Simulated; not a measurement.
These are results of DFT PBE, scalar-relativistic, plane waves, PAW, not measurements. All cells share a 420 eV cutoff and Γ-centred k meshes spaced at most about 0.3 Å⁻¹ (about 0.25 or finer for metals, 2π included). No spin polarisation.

Temperature and zero-point effects are left out.

Compare these two cells of SiBr5, each relaxed at this level.

A.

```
Si Br
1.0
     6.46698    0.00000    0.00000
     0.00000    6.46698    0.00000
     0.00000    0.00000    6.46698
Si Br
1 5
Direct
  0.00000 0.00000 0.00000
  0.80153 0.80153 0.19847
  0.80153 0.19847 0.80153
  0.19847 0.80153 0.80153
  0.19847 0.19847 0.19847
  0.50000 0.50000 0.50000
```

B.

```
Si Br
1.0
     8.62857    0.00000    0.00000
    -4.31428    7.47256    0.00000
     0.00000    0.00000   10.95728
Si Br
2 10
Direct
  0.66667 0.33333 0.27322
  0.33333 0.66667 0.72678
  0.00000 0.00000 0.10519
  0.00000 0.00000 0.89481
  0.52724 0.47276 0.20522
  0.52724 0.05448 0.20522
  0.94552 0.47276 0.20522
  0.66667 0.33333 0.47496
  0.05448 0.52724 0.79478
  0.47276 0.52724 0.79478
  0.47276 0.94552 0.79478
  0.33333 0.66667 0.52504
```

Question: Which is lower in energy, and by how much?

Answer: B is lower, by 200 meV/atom. A has space group P-43m (No. 215), 45.1 Å³/atom and no gap on its mesh; B has space group P-3m1 (No. 164), 58.9 Å³/atom and a gap of 2.14 eV. Counting Br atoms around Si (those within 1.25 times the shortest such distance or 1.15 times the sum of covalent radii, 1.27 where that leaves under three), A and B both have Si 4. B holds Br–Br pairs (shortest 2.31 Å); in A the shortest Br–Br distance is 3.38 Å. Both come from invented guesses.

No dispersion correction is applied, so the spacing and binding between layers, chains or molecules are poorly described (P-43m, P-3m1), and this can change margins and order among such cells. Kohn–Sham gaps at this level usually fall short of measured ones. In P-43m an odd number of electrons in the primitive cell allows no gap without spin; a larger cell or a magnetic state could open one. Cells relaxed within their symmetry can be saddle points.
